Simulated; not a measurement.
**How far is this Cd₄Te₃Se from the hull?**

Method: DFT PBE, scalar-relativistic, plane waves, PAW. Settings: cutoff 420 eV, Γ-centred meshes spaced at most about 0.3 Å⁻¹ (2π included), Gaussian smearing. No spin polarisation.

The zero of energy is the elements' standard structures at the same level; no fitted shifts are applied.

Temperature and zero-point effects are left out. These runs have no spin–orbit coupling, which can matter for Te. The reference forms of Se and Te are held partly by dispersion forces, which this level lacks.

The competitors are the elements and 10 reference phases of this chemical system (from databases or known types, among them Cd2TeSe, Cd4Te3Se, Cd4TeSe3, CdSe, CdSe2, CdTe, CdTe2, Te3Se), relaxed at the same level; other known phases may be missing.

The candidate was reached from: Te and Se ordered on zinc blende sites.

```
Cd Te Se
1.0
     6.51514    0.00000    0.00000
     0.00000    6.51514    0.00000
     0.00000    0.00000    6.51514
Cd Te Se
4 3 1
Cartesian
  1.6855 4.8296 1.6855
  1.6855 1.6855 4.8296
  4.8296 4.8296 4.8296
  4.8296 1.6855 1.6855
  3.2576 0.0000 0.0000
  0.0000 0.0000 3.2576
  0.0000 3.2576 0.0000
  3.2576 3.2576 3.2576
```

Question: Is it stable, and against what?

Answer: Not stable. Its formation energy is -0.497 eV/atom. The lowest competing mixture at this composition is this:

```csv
phase,space group,source,share of atoms,ΔE_f (eV/atom)
CdSe,F-43m (No. 216),Materials Project,0.2500,-0.633
CdTe,F-43m (No. 216),COD,0.7500,-0.464
```

The mixture lies at -0.506 eV/atom, and the candidate lies 9 meV/atom above it (10 meV/atom from unrounded values). The candidate matches no cell in the subsets of the Crystallography Open Database and the Materials Project at hand. Such a margin is small enough for a metastable phase. Checks: no imaginary mode at Γ (other wave vectors untested).
